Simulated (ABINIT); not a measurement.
# ZrB (Pmm2) in ABINIT: single point with PBEsol

Aim: the single point of ZrB with PBEsol.

Program: ABINIT 10.8.3 (patched build). These are calculated values, not measurements. Logs are shortened: lines on timing, memory, paths and dates and some standing lists are left out, and cuts for length are marked. The log counts tension as positive stress, the text compression.

### Step 1. The structure

Symmetry: Pmm2, No. 25, orthorhombic system. Conventional cell: a = 3.306 Å, b = 3.355 Å, c = 2.943 Å, α = 90.00°, β = 90.00°, γ = 90.00°. Zr (site symmetry mm2) has 8 B at 2.60 to 2.99 Å and 2 Zr at 2.94 Å as nearest neighbours. B (site symmetry mm2) is surrounded by 8 Zr at 2.60 to 2.99 Å and 2 B at 2.94 Å.

The cell was built by a generator and needn't be a form met in nature.

### Step 2. Single point, PBEsol

File run.abi:

```
# Pseudopotentials
pp_dirpath "./"
pseudos "Zr.upf, B.upf"

# Structure
acell 3.30628789 3.35484189 2.94334259 Angstrom
rprim
     1.0000000000     0.0000000000     0.0000000000
     0.0000000000     1.0000000000     0.0000000000
     0.0000000000     0.0000000000     1.0000000000
ntypat 2
znucl 40 5
natom 2
typat 1 2
xcart
     0.0000000000     1.6774209450     0.4209572693
     1.6531439450     0.0000000000     2.2618614146 Angstrom
chkprim 0
chksymtnons 0
tolsym 1.0e-6

# Plane-wave basis
ecut 38.0

# k points
kptopt 1
ngkpt 6 6 7
nshiftk 1
shiftk 0.0 0.0 0.0

# Exchange and correlation
ixc -116133

# Bands and occupations
nband 12
occopt 3
tsmear 0.00183747

# SCF cycle
nstep 100
tolvrs 1.0e-10

# Output
iomode 3
prtwf 0
prtden 0
prteig 0
prtebands 0
enunit 1
```

Potentials or basis: PseudoDojo NC SR PBEsol v0.4 stringent.

Launch:

```bash
> abinit run.abi > log 2>&1
```

run.abo:

```text
.Version 10.8.3 of ABINIT
 Symmetries : space group Pm m 2 (# 25); Bravais oP (primitive ortho.)
================================================================================
 Values of the parameters that define the memory need of the present run
     intxc =       0    ionmov =       0      iscf =       7    lmnmax =       6
     lnmax =       6     mgfft =      36  mpssoang =       3    mqgrid =    3001
     natom =       2  nloc_mem =       1    nspden =       1   nspinor =       1
    nsppol =       1      nsym =       4    n1xccc =    2501    ntypat =       2
    occopt =       3   xclevel =       2
       mpw =        2488          nfft =       41472          nkpt =          64
================================================================================
================================================================================

--------------------------------------------------------------------------------
------------- Echo of variables that govern the present computation ------------
--------------------------------------------------------------------------------
 -outvars: echo values of preprocessed input variables --------
            acell      6.2479786055E+00  6.3397323678E+00  5.5621113898E+00 Bohr
              amu      9.12240000E+01  1.08110000E+01
          chkprim           0
      chksymtnons           0
             ecut      3.80000000E+01 Hartree
           enunit           1
                       outvar_i_n : Printing only first  50 k-points.
              ixc     -116133
                       outvar_i_n : Printing only first  50 k-points.
         kptrlatt        6    0    0      0    6    0      0    0    7
          kptrlen      3.74878716E+01
            natom           2
            nband          12
            ngfft          36      36      32
             nkpt          64
            nstep         100
             nsym           4
           ntypat           2
                       prtocc : prtvol=0, do not print more k-points.
           occopt           3
           prtden           0
        prtebands           0
           prteig           0
            prtwf           0
          spgroup          25
           tolsym      1.00000000E-06
           tolvrs      1.00000000E-10
           tsmear      1.83747000E-03 Hartree
            typat      1  2
                       outvars : Printing only first  50 k-points.
           xangst      0.0000000000E+00  1.6774209450E+00  4.2095726930E-01
                       1.6531439450E+00  0.0000000000E+00  2.2618614146E+00
            xcart      0.0000000000E+00  3.1698661839E+00  7.9549394969E-01
                       3.1239893028E+00  0.0000000000E+00  4.2742986084E+00
             xred      0.0000000000E+00  5.0000000000E-01  1.4302014000E-01
                       5.0000000000E-01  0.0000000000E+00  7.6846691999E-01
            znucl       40.00000    5.00000

================================================================================

 chkinp: Checking input parameters for consistency.

================================================================================
== DATASET  1 ==================================================================

--- !DatasetInfo
iteration_state: {dtset: 1, }
dimensions: {natom: 2, nkpt: 64, mband: 12, nsppol: 1, nspinor: 1, nspden: 1, mpw: 2488, }
cutoff_energies: {ecut:  38.0, pawecutdg:  -1.0, }
electrons: {nelect:   1.50000000E+01, charge:   0.00000000E+00, occopt:   3.00000000E+00, tsmear:   1.83747000E-03, }
meta: {optdriver: 0, ionmov: 0, optcell: 0, iscf: 7, paral_kgb: 0, }
...

 Real(R)+Recip(G) space primitive vectors, cartesian coordinates (Bohr,Bohr^-1):
 R(1)=  6.2479786  0.0000000  0.0000000  G(1)=  0.1600518  0.0000000  0.0000000
 R(2)=  0.0000000  6.3397324  0.0000000  G(2)=  0.0000000  0.1577354  0.0000000
 R(3)=  0.0000000  0.0000000  5.5621114  G(3)=  0.0000000  0.0000000  0.1797878
 Unit cell volume ucvol=  2.2031808E+02 bohr^3
 Angles (23,13,12)=  9.00000000E+01  9.00000000E+01  9.00000000E+01 degrees

 getcut: wavevector=  0.0000  0.0000  0.0000  ngfft=  36  36  32
         ecut(hartree)=     38.000   => boxcut(ratio)=   2.04633

--- Pseudopotential description ------------------------------------------------
- pspini: atom type   1  psp file is ./Zr.upf
12 -116133 2 -1 1604                          pspcod,pspxc,lmax,lloc,mmax
     nproj     2     2     2

- pspini: atom type   2  psp file is ./B.upf
12 -116133 1 -1 1534                          pspcod,pspxc,lmax,lloc,mmax
     nproj     2     2     0

   3.31335762E+02                                ecore*ucvol(ha*bohr**3)
--------------------------------------------------------------------------------

================================================================================

--- !BeginCycle
iteration_state: {dtset: 1, }
solver: {iscf: 7, nstep: 100, nline: 4, wfoptalg: 0, }
tolerances: {tolvrs: 1.00E-10, }
...

     iter   Etot(hartree)      deltaE(h)  residm     vres2
 ETOT  1  -53.440272250599    -5.344E+01 8.810E-02 2.233E+02
 ETOT  2  -53.460692088497    -2.042E-02 8.177E-02 2.850E+02
 ETOT  3  -53.513659282046    -5.297E-02 2.006E-02 1.541E+00
 ETOT  4  -53.514006759344    -3.475E-04 4.207E-03 7.041E-02
 ETOT  5  -53.514021784207    -1.502E-05 3.042E-03 1.253E-03
 ETOT  6  -53.514022046964    -2.628E-07 5.970E-04 8.639E-06
 ETOT  7  -53.514022049410    -2.447E-09 6.114E-04 1.925E-07
 ETOT  8  -53.514022049479    -6.883E-11 6.053E-04 4.178E-08
 ETOT  9  -53.514022049487    -8.143E-12 1.979E-04 4.214E-10
 ETOT 10  -53.514022049488    -7.532E-13 6.809E-04 1.535E-11

 At SCF step   10       vres2   =  1.54E-11 < tolvrs=  1.00E-10 =>converged.

 Cartesian components of stress tensor (hartree/bohr^3)
  sigma(1 1)=  6.44163733E-04  sigma(3 2)=  0.00000000E+00
  sigma(2 2)=  6.61051434E-04  sigma(3 1)=  0.00000000E+00
  sigma(3 3)=  6.78309853E-04  sigma(2 1)=  0.00000000E+00

--- !ResultsGS
iteration_state: {dtset: 1, }
comment   : Summary of ground state results
lattice_vectors:
- [  6.2479786,   0.0000000,   0.0000000, ]
- [  0.0000000,   6.3397324,   0.0000000, ]
- [  0.0000000,   0.0000000,   5.5621114, ]
lattice_lengths: [   6.24798,    6.33973,    5.56211, ]
lattice_angles: [ 90.000,  90.000,  90.000, ] # degrees, (23, 13, 12)
lattice_volume:   2.2031808E+02
convergence: {deltae: -7.532E-13, res2:  1.535E-11, residm:  6.809E-04, diffor: null, }
etotal    :  -5.35140220E+01
entropy   :   0.00000000E+00
fermie    :   3.30235533E-01
cartesian_stress_tensor: # hartree/bohr^3
- [  6.44163733E-04,   0.00000000E+00,   0.00000000E+00, ]
- [  0.00000000E+00,   6.61051434E-04,   0.00000000E+00, ]
- [  0.00000000E+00,   0.00000000E+00,   6.78309853E-04, ]
pressure_GPa:  -1.9452E+01
xred      :
- [  0.0000E+00,   5.0000E-01,   1.4302E-01, Zr]
- [  5.0000E-01,   0.0000E+00,   7.6847E-01,  B]
cartesian_forces: # hartree/bohr
- [ -0.00000000E+00,  -0.00000000E+00,   4.15820097E-03, ]
- [ -0.00000000E+00,  -0.00000000E+00,  -4.15820097E-03, ]
force_length_stats: {min:   4.15820097E-03, max:   4.15820097E-03, mean:   4.15820097E-03, }
...

 Integrated electronic density in atomic spheres:
 ------------------------------------------------
 Atom  Sphere_radius  Integrated_density
    1        2.00000          8.38095914
    2        2.00000          2.06781911
================================================================================

 ----iterations are completed or convergence reached----

 Mean square residual over all n,k,spin=   21.552E-07; max=  68.094E-05
 reduced coordinates (array xred) for    2 atoms
       0.000000000000      0.500000000000      0.143020140003
       0.500000000000      0.000000000000      0.768466919986
 rms dE/dt=  1.3353E-02; max dE/dt=  2.3128E-02; dE/dt below (all hartree)
    1       0.000000000000      0.000000000000     -0.023128290151
    2       0.000000000000      0.000000000000      0.023128463799

 cartesian coordinates (angstrom) at end:
    1      0.00000000000000     1.67742094500000     0.42095726930000
    2      1.65314394500000     0.00000000000000     2.26186141460000

 cartesian forces (hartree/bohr) at end:
    1     -0.00000000000000    -0.00000000000000     0.00415820096977
    2     -0.00000000000000    -0.00000000000000    -0.00415820096977
 frms,max,avg= 2.4007384E-03 4.1582010E-03   0.000E+00  0.000E+00 -1.561E-08 h/b

 cartesian forces (eV/Angstrom) at end:
    1     -0.00000000000000    -0.00000000000000     0.21382329099260
    2     -0.00000000000000    -0.00000000000000    -0.21382329099260
 frms,max,avg= 1.2345093E-01 2.1382329E-01   0.000E+00  0.000E+00 -8.027E-07 e/A
 length scales=  6.247978605506  6.339732367823  5.562111389820 bohr
              =  3.306287890000  3.354841890000  2.943342590000 angstroms
 Fermi (or HOMO) energy (eV) =   8.98617   Average Vxc (eV)= -11.36147
 Eigenvalues (   eV  ) for nkpt=  64  k points:
 kpt#   1, nband= 12, wtk=  0.00397, kpt=  0.0000  0.0000  0.0000 (reduced coord)
 -39.68905  -17.58159  -17.56092  -17.17165    0.23465    7.33072    7.66471   10.54658
  10.74494   12.25781   13.60754   13.63349
 prteigrs : prtvol=0 or 1, do not print more k-points.

--- !EnergyTerms
iteration_state     : {dtset: 1, }
comment             : Components of total free energy in Hartree
kinetic             :  1.60190028369537E+01
hartree             :  7.74909367420815E+00
xc                  : -1.10504387734688E+01
Ewald energy        : -4.05001096972640E+01
psp_core            :  1.50389727503852E+00
local_psp           : -3.25980677135843E+01
non_local_psp       :  5.36318533327881E+00
internal            : -5.35134370648380E+01
'-kT*entropy'       : -5.84984650120449E-04
total_energy        : -5.35140220494881E+01
total_energy_eV     : -1.45619072356456E+03
band_energy         : -5.28713143936417E+00
...

 Cartesian components of stress tensor (hartree/bohr^3)
  sigma(1 1)=  6.44163733E-04  sigma(3 2)=  0.00000000E+00
  sigma(2 2)=  6.61051434E-04  sigma(3 1)=  0.00000000E+00
  sigma(3 3)=  6.78309853E-04  sigma(2 1)=  0.00000000E+00

-Cartesian components of stress tensor (GPa)         [Pressure= -1.9452E+01 GPa]
- sigma(1 1)=  1.89519513E+01  sigma(3 2)=  0.00000000E+00
- sigma(2 2)=  1.94488046E+01  sigma(3 1)=  0.00000000E+00
- sigma(3 3)=  1.99565649E+01  sigma(2 1)=  0.00000000E+00

== END DATASET(S) ==============================================================
================================================================================

 -outvars: echo values of variables after computation  --------
            acell      6.2479786055E+00  6.3397323678E+00  5.5621113898E+00 Bohr
           etotal     -5.3514022049E+01
            fcart     -0.0000000000E+00 -0.0000000000E+00  4.1582009698E-03
                      -0.0000000000E+00 -0.0000000000E+00 -4.1582009698E-03
           strten      6.4416373295E-04  6.6105143360E-04  6.7830985257E-04
                       0.0000000000E+00  0.0000000000E+00  0.0000000000E+00
           xangst      0.0000000000E+00  1.6774209450E+00  4.2095726930E-01
                       1.6531439450E+00  0.0000000000E+00  2.2618614146E+00
             xred      0.0000000000E+00  5.0000000000E-01  1.4302014000E-01
                       5.0000000000E-01  0.0000000000E+00  7.6846691999E-01
 Calculation completed.
```

Run time: 46 s. Hardware: 1 thread of Arm Neoverse V1, shared host; peak memory 0.08 GiB.

Results:

| Property | Result |
| --- | --- |
| Free energy | -1456.1907 eV |
| Pressure | -19.5 GPa |
| Largest force | 0.214 eV/Å |
| Band gap on the k mesh | none (metal or under the smearing width) |
| Valence electrons inside the program's atomic spheres | Zr 8.38; B 2.07 |

Forces in eV/Å, atoms in the order of the input:
```
Zr   0.000  0.000  0.214
B    0.000  0.000 -0.214
```

Stress tensor (GPa, compression positive):
```
-18.95   0.00   0.00
  0.00 -19.45   0.00
  0.00   0.00 -19.96
```

Caveat: so large a pressure means that the cell lies far from this level's equilibrium, or that cutoff or potentials fall short.
